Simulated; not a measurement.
From the elastic tensor of NbN2 to moduli and sound speeds

Theory: DFT PBEsol, scalar-relativistic, plane waves, PAW. Cutoff 420 eV, 14×14×8 k-points (Γ-centred), Fermi-Dirac smearing of 0.15 eV. No spin polarisation.

Symmetry: C2/m, No. 12, monoclinic system. The conventional cell has a = 7.264 Å, b = 2.906 Å, c = 6.068 Å, α = 90.00°, β = 118.49°, γ = 90.00°. Around Nb (site symmetry m) lie 8 N at 2.13 to 2.25 Å. Around N (site symmetry m) lie 5 Nb at 2.13 to 2.25 Å and 1 N at 2.14 Å. Around N (site symmetry m) lie 1 N at 1.34 Å.

The cell was built by swapping an element in a database structure (itself possibly hypothetical) and relaxing; it need not be the stable form of this composition. In a metal, frequencies and elastic constants depend on the k mesh and the smearing, soft modes and shear constants most.

Relaxed-ion constants (GPa, on the Cartesian axes of the calculation):
```
691.3 174.7 193.8   0.0  17.4   0.0
174.7 569.3 203.2   0.0  24.5   0.0
193.8 203.3 473.8   0.0  59.3   0.0
  0.0   0.0   0.0 189.2   0.0  41.0
 17.4  24.5  59.3   0.0 186.6   0.0
  0.0   0.0   0.0  41.0   0.0 178.3
```

Density 7.133 g/cm³; 6 atoms in 56.30 Å³.

The values that follow are for a polycrystal of randomly turned grains, by Hill's mean where one number stands.

With S = C⁻¹: B_V = (C11+C22+C33+2(C12+C13+C23))/9, G_V = (C11+C22+C33−C12−C13−C23+3(C44+C55+C66))/15, 1/B_R = S11+S22+S33+2(S12+S13+S23), 15/G_R = 4(S11+S22+S33−S12−S13−S23)+3(S44+S55+S66); Hill is their mean. Then v_l = √((B+4G/3)/ρ), v_t = √(G/ρ), v_m = [(2/v_t³+1/v_l³)/3]^(−1/3) and Θ = (ħ/k_B)·v_m·(6π²n/V)^(1/3) for n atoms in the volume V; E = 9BG/(3B+G), ν = (3B−2G)/(2(3B+G)) and A^U = 5G_V/G_R + B_V/B_R − 6.

| Property | Result |
| --- | --- |
| Bulk modulus, Voigt / Reuss / Hill | 319.8 / 307.0 / 313.4 GPa |
| Shear modulus, Voigt / Reuss / Hill | 188.3 / 178.3 / 183.3 GPa |
| Young's modulus | 460 GPa |
| Poisson ratio | 0.255 |
| Pugh ratio B/G | 1.71 (under 1.75, the rule of thumb for brittle) |
| Universal anisotropy index | 0.32 |
| Longitudinal and transverse sound speeds | 8843 and 5069 m/s |
| Debye temperature from the mean sound speed | 795 K |

Cost: 1 run of about 48 core-minutes, on Intel Xeon Platinum 8488C (Sapphire Rapids) (shared hosts).